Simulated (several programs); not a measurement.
**Be2C (antifluorite) from semi-empirical methods to plane-wave DFT**

Measured values to be reproduced:
- volume: 6.812 Å³ an atom (from the lattice constants; cubic cell edge; a printed reference work on crystal structures of metal borides and carbides, original work of 1972)

Be2C in the antifluorite structure, relaxed with r2SCAN in the unnamed code, was computed with several methods. It is cubic, Fm-3m (No. 225); conventional cell a = 4.321 Å, 6.72 Å³ an atom. C is surrounded by 8 Be at 1.87 Å; Be is surrounded by 4 C at 1.87 Å. No spin polarisation and no zero-point or thermal motion.

```cif
data_structure
_symmetry_space_group_name_H-M 'Fm-3m'
_symmetry_Int_Tables_number 225
_cell_length_a 4.3210
_cell_length_b 4.3210
_cell_length_c 4.3210
_cell_angle_alpha 90.000
_cell_angle_beta 90.000
_cell_angle_gamma 90.000
_cell_volume 80.68
loop_
_atom_site_label
_atom_site_type_symbol
_atom_site_symmetry_multiplicity
_atom_site_Wyckoff_symbol
_atom_site_fract_x
_atom_site_fract_y
_atom_site_fract_z
_atom_site_occupancy
C1 C 4 a 0.00000 0.00000 0.00000 1
Be1 Be 8 c 0.25000 0.75000 0.75000 1
```

Gaps and times are for a single point on this cell; volume and bulk modulus come from each method's own relaxation or energy curve at fixed shape. Times are rough, from shared hosts (Arm Neoverse V1; Arm Neoverse V2), and each method has its own mesh and cell size. A dagger marks a closed or tiny gap in a crystal that DFT finds insulating: a failure of the method or a wrong SCF state. PM6 (MOPAC), PM7 (MOPAC), GFN1-xTB (tblite), GFN2-xTB (tblite) treat a cluster of cells at its zone centre, which samples few k points: where these miss a band edge, the gap comes out too large for that reason alone. Gaps from k meshes are read at a limited set of points (mesh, symmetry points, PBE's band edges), so each method's own least gap may be somewhat smaller. xTB and the PM methods were fitted mostly to molecules, and can miss a solid's gap by electronvolts. Minimal bases can be far off for gaps. PBE/DZVP lies far from plane-wave PBE here, an effect of basis or sampling. Times of the plane-wave ladder aren't listed, since it ran on unlike processors and cards. GLLB-SC's gap includes the derivative discontinuity. G0W0 is at finite bands, cutoff and mesh. d marks a direct gap, i an indirect one (no mark: not told apart), a dash a value that wasn't computed or didn't pass its checks.

```tsv
method	kind	gap (eV)	own volume (Å³/atom)	bulk modulus (GPa)	atoms computed	processor time
light PBE (260 eV and a coarse mesh)	light plane-wave	1.06 i	–	–	3	0.33 s
PBE	semilocal	1.17 i	6.76	202	3	–
r2SCAN	semilocal	1.53 i	6.72	207	3	–
PBE/single zeta (GPAW)	small basis	1.04 i	–	–	3	–
GLLB-SC (GPAW)	model potential	2.00	–	–	3	–
PM7 (MOPAC)	semi-empirical	9.64	–	–	cluster	–
PM6 (MOPAC)	semi-empirical	11.12	–	–	cluster	–
GFN1-xTB (tblite)	tight binding	3.95	–	–	cluster	–
PBE/SZV (CP2K)	small basis	overlap 1.52†	–	–	3	–
GFN2-xTB (tblite)	tight binding	3.95	6.94	198	cluster	–
PBE/DZVP (CP2K)	small basis	2.51 i	6.83	190	3	–
G0W0@r2SCAN (140 eV screening cutoff)	many-body	2.04	–	–	3	–
HSE06	hybrid	1.91 i	–	–	3	–
PBE0	hybrid	2.60 i	–	–	3	–
G0W0@HSE06 (140 eV screening cutoff)	many-body	2.22	–	–	3	–
G0W0@PBE (210 eV screening cutoff)	many-body	2.00	–	–	3	–
```

Against HSE06 (1.91 eV) and with closed or daggered gaps left aside, the nearest gap at the points sampled is that of G0W0@PBE (210 eV screening cutoff) (+0.09 eV) and the farthest that of PM6 (MOPAC) (+9.21 eV). HSE06 is only a yardstick of convenience, and nearness to it can be luck.

Volumes against r2SCAN's: PBE +0.5 %, GFN2-xTB (tblite) +3.2 %, PBE/DZVP (CP2K) +1.6 %.

Comparison with experiment:
- Volume, measured 6.812 Å³ an atom: PBE -0.8 %, r2SCAN -1.3 %, GFN2-xTB (tblite) +1.9 %, PBE/DZVP (CP2K) +0.3 %.
The calculations are for a static lattice; samples hold vibrations, temperature and, in optical gaps, excitons. A measured value is shown where most reports agree with it, and only for the quantities listed.
